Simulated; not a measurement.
The system is TiSe.

```
CELL_PARAMETERS angstrom
3.20359 0.00000 0.00000
0.00000 3.20359 0.00000
0.00000 0.00000 3.20359
ATOMIC_POSITIONS crystal
Ti 0.00000 0.00000 0.00000
Se 0.50000 0.50000 0.50000
```

The cell was built by a generator and needn't be a form met in nature.

| Quantity | Value |
| --- | --- |
| Program | unnamed code |
| Task | single point |
| Functional | PBE |
| Potentials or basis | built-in PAW |
| Cutoff | 420 eV (not typed: the program's choice for these potentials) |
| k mesh | 8 × 8 × 8 |
| Occupations | fermi-dirac, width 0.05 eV |
| Spin | no spin polarisation |

On this cell: pressure -0.1 GPa; largest force zero by symmetry; band gap on the k mesh none (metal or under the smearing width).

The same run follows on a disturbed copy (atoms moved at random, drawn with an rms of 0.05 Å):

```
Ti Se
1.0
     3.20359    0.00000    0.00000
     0.00000    3.20359    0.00000
     0.00000    0.00000    3.20359
Ti Se
1 1
Direct
  0.99961 0.00371 0.00308
  0.52056 0.52186 0.48122
```

What changes?

The energy (extrapolated to zero smearing) moves by +6.2 meV/atom; pressure 0.4 GPa; largest force 0.252 eV/Å; band gap on the k mesh none (metal or under the smearing width).

Forces on the atoms (eV/Å):
```
Ti   0.149  0.130 -0.156
Se  -0.149 -0.130  0.156
```

Stress tensor (GPa, compression positive):
```
 0.44  0.60 -0.72
 0.60  0.41 -0.63
-0.72 -0.63  0.45
```

Timing: of two timed runs behind this (PBE single point; inputs of 2 atoms), the shorter took 0.94 s of wall time and the longer 7.1 s, on one thread of Intel Xeon at 2.3 GHz. Launch command: `dft run input.yaml --threads 1 --pin off --max-ram 3584MiB --backend cpu --events-out ev --progress --plain --runs-dir out`. The hosts were shared with other jobs. The program was a development build.
